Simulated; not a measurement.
Computed with an electronic-structure code, DFT PBE, scalar-relativistic, plane waves, PAW. Settings: cutoff 420 eV, Γ-centred meshes spaced at most about 0.3 Å⁻¹, and about 0.25 Å⁻¹ or finer for metals (2π included), Gaussian smearing. No spin polarisation.

The zero of energy is the elements' standard structures at the same level (O₂ as a molecule); no fitted shifts are applied.

These are static total energies at zero pressure. Only the structures computed here compete, so a lower one can exist. Spin–orbit coupling, which can matter for Te, is left out. The zero gap may come from the functional, which often closes small gaps. The reference form of Te is held partly by dispersion forces, which this level lacks.

A search for Cd4Te3O gave 4 distinct relaxed structures. Coordination counts O or Te atoms around Cd (for each partner element, those within 1.25 times its shortest distance or 1.15 times the sum of covalent radii, where it is the nearest in units of that sum or under 1.3; a plus sign parts groups by distance over the sum of covalent radii; a slash parts the counts of unlike sites). Cells relaxed within their symmetry can be saddle points.

Question: Which structure of Cd4Te3O came out lowest?

Answer: The one with space group I-42m (No. 121), reached from: a cell proposed by chemical analogy. It has a = 6.263 Å, c = 12.253 Å, 30.0 Å³/atom, no gap on the mesh. Cd is surrounded by 1 O at 2.26 Å and 3 Te at 2.84–2.91 Å; Te on a site of symmetry -4 is surrounded by 4 Cd at 2.84 Å; Te on a site of symmetry -42m has 4 Cd at 2.91 Å; around O lie 4 Cd at 2.26 Å. Its energy over the elements is −0.53 eV/atom. It lies below the elements, which doesn't yet make it stable against other compounds or structures. An observed structure of this formula, if there is one, may be missing.

```cif
data_structure
_symmetry_space_group_name_H-M 'I-42m'
_symmetry_Int_Tables_number 121
_cell_length_a 6.2632
_cell_length_b 6.2632
_cell_length_c 12.2529
_cell_angle_alpha 90.000
_cell_angle_beta 90.000
_cell_angle_gamma 90.000
_cell_volume 480.66
loop_
_atom_site_label
_atom_site_type_symbol
_atom_site_symmetry_multiplicity
_atom_site_Wyckoff_symbol
_atom_site_fract_x
_atom_site_fract_y
_atom_site_fract_z
_atom_site_occupancy
Cd1 Cd 8 i 0.70696 0.70696 0.39197 1
Te1 Te 4 d 0.50000 0.00000 0.25000 1
Te2 Te 2 b 0.50000 0.50000 0.00000 1
O1 O 2 a 0.00000 0.00000 0.00000 1
```

Question: How much higher is the Pmm2 structure with 30.1 Å³/atom and coordination Cd 2+2/4 (reached from: Mg4Te3S type (Pmm2))?

Answer: 29 meV/atom. It has no gap on its mesh.

Question: How much higher is the P-43m structure with 30.3 Å³/atom and coordination Cd 4 (reached from: a cell proposed by chemical analogy)?

Answer: 47 meV/atom. It has no gap on its mesh.

Some types were kept out of the candidates beforehand, so the set may lack a known form.
